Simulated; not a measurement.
An input:

```yaml
crystal:
  lattice:
    - [-1.6970613698, 1.6970613698, 1.6970613698]
    - [1.6970613698, -1.6970613698, 1.6970613698]
    - [1.6970613698, 1.6970613698, -1.6970613698]
  atoms:
    - { symbol: Au, position: [0.0, 0.0, 0.0] }
hamiltonian:
  xc: blyp
  pseudopotentials:
    kind: paw
    paw:
      Au: "pseudopotentials/Au.paw"
basis:
  ecutwfc: 420
  fft_grid_basis: typed
kpoints:
  mp_grid: { grid: [21, 21, 21], shift: [0, 0, 0] }
magnetization:
  spin_polarized: false
scf:
  occupations: { method: fermi_dirac, width: 0.1 }
```

Terminal output

```
Engine: dft, x86_64-unknown-linux-gnu
Pseudopotentials: kind: paw
Pseudopotential: Au, paw, valence charge 19, recommended cutoff 420 eV (normal) 
Functional definition: BLYP
  parameter beta = 0.0042
  parameter a = 0.04918
  parameter b = 0.132
  parameter c = 0.2533
  parameter d = 0.349
  exchange = b88_x(beta = beta)
  correlation = lyp_c(a = a, b = b, c = c, d = d)
Crystal: 1 atoms, lattice volume = 19.550 Å³
Basis set: ecut = 420 eV, 381 PW (Γ), exchange–correlation on 40×40×40 points (8 copies of the dense FFT grid, shifted against one another)
Bands: 14, of which v1, the nominal top of the filled ones, is band 10 counted from 1 (9 counted from 0)
Symmetry: 48 space group operations
Space group: Im-3m (ITA 229), of the structure as read, at distance tolerance 2.7e-5 Å
k-points: 286 of 9261
Non-local potential: Au, projectors of the file, l = 0: 3, l = 1: 2, l = 2: 2, l = 3: 1
PAW form: soft (Blöchl's): semilocal exchange-correlation on the pseudo side does not see the compensation charge
PAW frozen core: Au, regenerated for the run's functional, and the local potential with it (the file was generated under x = pbe(κ = 0.804, μ = 0.2195149727645171), c = pbe(β = 0.06672455060314922))
PAW one-centre angular grid: Au, 590 points (default); XC on 64 Gauss nodes
Initial density: superposition of atomic densities (neutral atoms: chi_scale 0, normalization atom), corrected by the library's trained network
Initial wavefunctions: pseudopotential atomic-orbital guess
Functional: x = b88, c = lyp
SCF iter   1: F=—  HF=-13175.998780 eV  |F-HF|=—  |Δ(HF+E_count)|=         —  Δρ=6.14e-3  dr2=7.72e-3  ethr=1.77e-3  ⟨swp⟩=4.9  Hψ=20495  notcnv=0
SCF iter   2: F=—  HF=-13175.998313 eV  |F-HF|=—  |Δ(HF+E_count)|=   4.67e-4  Δρ=3.66e-3  dr2=2.37e-3  ethr=4.06e-5  ⟨swp⟩=1.0  Hψ=6292  notcnv=0
SCF iter   3: F=—  HF=-13175.998439 eV  |F-HF|=—  |Δ(HF+E_count)|=   1.26e-4  Δρ=9.09e-4  dr2=1.11e-4  ethr=1.25e-5  ⟨swp⟩=2.0  Hψ=5475  notcnv=0
SCF iter   4: F=—  HF=-13175.998504 eV  |F-HF|=—  |Δ(HF+E_count)|=   6.48e-5  Δρ=1.33e-4  dr2=1.96e-6  ethr=5.83e-7  ⟨swp⟩=2.2  Hψ=5224  notcnv=0
SCF iter   5: F=—  HF=-13175.998504 eV  |F-HF|=—  |Δ(HF+E_count)|=   4.20e-7  Δρ=3.30e-5  dr2=1.49e-7  ethr=1.03e-8  ⟨swp⟩=2.1  Hψ=5579  notcnv=0
SCF iter   6: F=-13175.998504 eV  HF=-13175.998504 eV  |F-HF|=1.19e-9  |Δ(HF+E_count)|=   8.73e-8  Δρ=6.80e-6  dr2=8.22e-9  ethr=5.26e-10  ⟨swp⟩=2.0  Hψ=7876  notcnv=0
SCF 1 converged in 6 iterations: F = -13175.998504 eV  dr2 = 8.22e-9
SCF converged after 6 iterations
Free energy (F): -13175.998504 eV
Harris-Foulkes:  -13175.998504 eV  (|F-HF|=1.19e-9)
Internal energy: -13175.988774 eV  (E = F + TS)
E sigma→0 (E₀):  -13175.993639 eV
Entropy (-TS):   -0.009730 eV (-9.730 meV/atom)
Fermi energy:    17.576816 eV
--- Per-component energies (eV) ---
  E_band       = -255.067970
  E_kinetic    = 604.249091
  E_local      = -1906.728729  (includes V_loc(G=0)·N_el)
  E_nonlocal   = 71.851787
  E_hartree    = 802.197860
  E_xc         = -224.107455
  E_vxc        = -269.669495  (∫ρ·V_xc dr)
  E_paw        = -9736.759160  (= ΣΔE_a)
  E_vpaw       = -359.172352  (= ΣTr[D̂ρ^β])
  E_aug_tail   = 0.001324  (compensation charges beyond the density's cutoff)
  E_ewald      = -2786.835783
  E_core_change = 0.142292  (= ΣΔE_core)
  E_smearing   = -0.009730  (= −TS)
  E_closure    = 0.000000  (closes the sum)
  Σ components = -13175.998504   (vs F -13175.998504, Δ=0.00e0)
```

Cost: the run behind this took 0.97 s of wall time on 2 threads (processor not recorded). The program was a development build.
